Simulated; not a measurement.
## Is this HfS2 structure a true minimum?

The structure comes from a generated guess, relaxed at this level; another structure or a mixture of phases may lie lower.

Level of theory: DFT PBE, scalar-relativistic, plane waves, PAW. Plane waves to 420 eV, a k mesh through Γ of 12×12×1 on the computed 3-atom cell and Gaussian smearing (0.02 eV); no spin polarisation.

The cell below (3 atoms, layer group p-3m1 (No. 72)) is relaxed within its symmetry. Only a and b repeat, and vacuum parts the sheet from its images along c.

```
Hf S
1.0
     3.65130    0.00000    0.00000
    -1.82565    3.16212    0.00000
     0.00000    0.00000   30.40483
Hf S
1 2
Direct
  0.00000 0.00000 0.29601
  0.66667 0.33333 0.24840
  0.33333 0.66667 0.34361
```

For the test a repeat of it with 6 atoms (edges 7.30, 3.65 Å) was strained at random (σ = 1.5 % a component), the atoms were moved at random (σ = 0.05 Å), and all was relaxed again on a coarse 4×4×1 mesh (in the run’s order of axes) with 0.10 eV smearing, with no symmetry imposed.

These runs have no spin–orbit coupling, which can matter for Hf.

Q: Is the structure stable against such a distortion?

A: It returns, within 1 meV/atom of the unmoved cell on that mesh and with the same symmetry when read at 0.1 Å (C2/m at 0.01 Å, so small strains and shifts remain). No instability shows in this cell; modes of other wave vectors, which need another repeat, aren't tested.

Wall-clock times, where recorded: PBE single point (6 atoms), 48 s; PBE cell relaxation (2 runs, 3 to 6 atoms), 83 s to 6.3 min each. They ran on one thread of Arm Neoverse N1. Launch command: `dft run input.yaml --threads 1 --pin off --max-ram 2048MiB --backend cpu --events-out ev --progress --plain --runs-dir out`. The times give a sense of scale, and aren't a controlled comparison. The hosts were shared, and the program was a development build.
